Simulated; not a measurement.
## CaSi: before and after

Method: DFT PBE, scalar-relativistic, plane waves, PAW. Settings: cutoff 420 eV, Γ-centred meshes no coarser than 0.19 Å⁻¹ for metals and 0.3 Å⁻¹ for insulators (2π included), Gaussian smearing.

The start was the nickel arsenide type (P6_3/mmc, No. 194), relaxed within its symmetry. A cell of 8 atoms (2 times the primitive one) was then disturbed at random, relaxed without symmetry and relaxed once more on a fine mesh. The k mesh leaves about 4 meV/atom of noise in metals.

Before:

```cif
data_structure
_symmetry_space_group_name_H-M 'P6_3/mmc'
_symmetry_Int_Tables_number 194
_cell_length_a 3.5885
_cell_length_b 3.5885
_cell_length_c 9.0529
_cell_angle_alpha 90.000
_cell_angle_beta 90.000
_cell_angle_gamma 120.000
_cell_volume 100.96
loop_
_atom_site_label
_atom_site_type_symbol
_atom_site_symmetry_multiplicity
_atom_site_Wyckoff_symbol
_atom_site_fract_x
_atom_site_fract_y
_atom_site_fract_z
_atom_site_occupancy
Ca1 Ca 2 a 0.00000 0.00000 0.00000 1
Si1 Si 2 c 0.33333 0.66667 0.25000 1
```

After:

Space group Pmmn:1 (No. 59). a = 3.835 Å, b = 8.757 Å, c = 5.897 Å, α = 90.00°, β = 90.00°, γ = 90.00°
```tsv
atom	site	symmetry	x	y	z
Ca	4e	m..	0.5000	0.7024	0.2517
Si	2a	mm2	0.5000	0.5000	0.7756
Si	2b	mm2	0.0000	0.5000	0.5142
```

Q: Is this a distortion of the same structure or a reconstruction, and what lowers the energy?

A: A reconstruction, from P6_3/mmc (No. 194) to Pmmn (No. 59). Each Ca has on average 7 Ca contacts in place of 6, longer on average (3.59 → 3.67 Å); each Ca has on average 7 Si contacts in place of 6, longer on average (3.07 → 3.20 Å); Si–Si bonds form, at 2.46 Å.

Q: What does it gain?

A: 361 meV/atom, with the volume going from 25.24 to 24.75 Å³/atom. Against the elements the energy goes from -0.04 to -0.40 eV/atom.

Cost: 4 runs of about 11 core-minutes in all, on Intel Xeon Platinum 8259CL (Skylake/Cascade Lake) (shared hosts).